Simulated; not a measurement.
# Structure relaxation of CdHClO

All numbers below come from DFT r2SCAN, scalar-relativistic, plane waves, PAW. Cutoff 500 eV, Γ-centred k mesh, Gaussian smearing, no spin polarisation in the final step.

CdHClO was placed on the sites of a reported LaCuSO cell (P4/nmm, No. 129), with Cd in place of La, H in place of Cu, Cl in place of S, at a guessed volume.

```yaml
crystal:
  lattice:
    - [3.80358, 0.00000, 0.00000]
    - [0.00000, 3.80358, 0.00000]
    - [0.00000, 0.00000, 8.10678]
  atoms:
    - { symbol: Cd, position: [0.50000, 0.00000, 0.14780] }
    - { symbol: Cd, position: [0.00000, 0.50000, 0.85220] }
    - { symbol: H, position: [0.50000, 0.50000, 0.50000] }
    - { symbol: H, position: [0.00000, 0.00000, 0.50000] }
    - { symbol: Cl, position: [0.50000, 0.00000, 0.66100] }
    - { symbol: Cl, position: [0.00000, 0.50000, 0.33900] }
    - { symbol: O, position: [0.50000, 0.50000, 0.00000] }
    - { symbol: O, position: [0.00000, 0.00000, 0.00000] }
```

Steps on the 4×4×2 mesh (8 atoms). 10 of 11 steps are shown, and the free energy counts from the last. Trial steps that were taken back and renewals of the plane-wave basis can be among the rows.

```tsv
step	ΔF (meV/atom)	V (Å³/atom)	P (GPa)	largest force component (eV/Å)
1	222.4	14.66	-4.33	1.606
2	124.6	14.44	-1.83	1.019
3	74.3	14.40	1.04	0.384
4	43.2	14.95	-0.65	0.451
5	25.6	14.81	-0.09	0.149
6	14.8	14.49	-0.80	0.227
7	6.0	13.91	-0.16	0.235
8	1.7	13.96	0.21	0.084
9	1.1	14.16	-0.27	0.032
11	0.0	14.13	0.14	0.013
```

A final relaxation ran on a 10×10×6 mesh. The relaxed crystal, P4/nmm (No. 129):

```
Cd H Cl O
1.0
     4.23114    0.00000    0.00000
     0.00000    4.23114    0.00000
     0.00000    0.00000    6.29955
Cd H Cl O
2 2 2 2
Cartesian
  2.1156 0.0000 0.5720
  0.0000 2.1156 5.7276
  2.1156 2.1156 3.1498
  0.0000 0.0000 3.1498
  2.1156 0.0000 3.3601
  0.0000 2.1156 2.9395
  2.1156 2.1156 0.0000
  0.0000 0.0000 0.0000
```

```json
{
 "Volume per atom": "14.10 Å³",
 "Density": "4.86 g/cm³",
 "Energy over the elements": "-0.27 eV/atom",
 "Gap on the 10×10×6 mesh": "0 eV (a metal)"
}
```

Energies over the elements count from the elements' standard structures at the same level (Cl₂, H₂, O₂ as molecules), with no empirical corrections.

The final run used a 10×10×6 mesh on its 8-atom cell and 0.10 eV smearing. The k mesh leaves about 4 meV/atom of noise in metals.

A structure relaxed within its symmetry needn't be a true minimum.

Cost: 4 runs of about 9.5 core-minutes in all, on Arm Neoverse V2 (shared hosts).